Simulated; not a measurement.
# MgI2: a single-point run

The task is a single-point run on MgI2. The structure is shown as the input types it.

Method: density functional or hybrid calculation with the settings of its input, plane waves.

### 1 The starting structure

Symmetry: P-3m1, No. 164, trigonal system. The conventional cell has a = 4.157 Å, b = 4.157 Å, c = 6.873 Å, α = 90.00°, β = 90.00°, γ = 120.00°. Mg (site symmetry -3m) has 6 I at 2.92 Å in its first shell of neighbours. Around I (site symmetry 3m) lie 3 Mg at 2.92 Å.

Structure file:

```
CELL_PARAMETERS angstrom
4.15721 0.00000 0.00000
-2.07861 3.60025 0.00000
0.00000 0.00000 6.87333
ATOMIC_POSITIONS crystal
Mg 0.00000 0.00000 0.00000
I 0.33333 0.66667 0.24262
I 0.66667 0.33333 0.75738
```

### 2 Input and run

input.yaml

```yaml
crystal:
  lattice:
    - [4.1572130612, 0.0, 0.0]
    - [-2.0786065306, 3.6002521199, 0.0]
    - [0.0, 0.0, 6.8733253065]
  atoms:
    - { symbol: Mg, position: [0.0, 0.0, 0.0] }
    - { symbol: I, position: [0.3333333333, 0.6666666667, 0.24262209] }
    - { symbol: I, position: [0.6666666667, 0.3333333333, 0.75737791] }
kpoints:
  mp_grid: { grid: [6, 6, 4] }
hamiltonian:
  xc: r2scan
scf:
  occupations: { method: gaussian, width: 1.5 }
  n_extra_bands: 4
output:
  forces: true
  stress: true
  eigenvalues: true
```

Launch:

```
> dft run input.yaml --threads 4 --pin off --max-ram 3686MiB --backend cpu --events-out ev --progress --plain --runs-dir out
```

Q: Will this input give a usable result? If not, why, and what should change?

This run ends as converged. Convergence says nothing about whether the input makes sense.

Look at the input: scf.occupations.width is 1.5. The width is far wider than usual, so occupations near the Fermi level are blurred and the entropy term grows.

Run again and compare: set scf.occupations.width to 0.2.

Timing: of two timed runs behind this (inputs of 3 atoms), the shorter took 4.5 s of wall time and the longer 4.7 s, on 4 threads of Arm Neoverse N1. The hosts were shared, and the program was a development build.
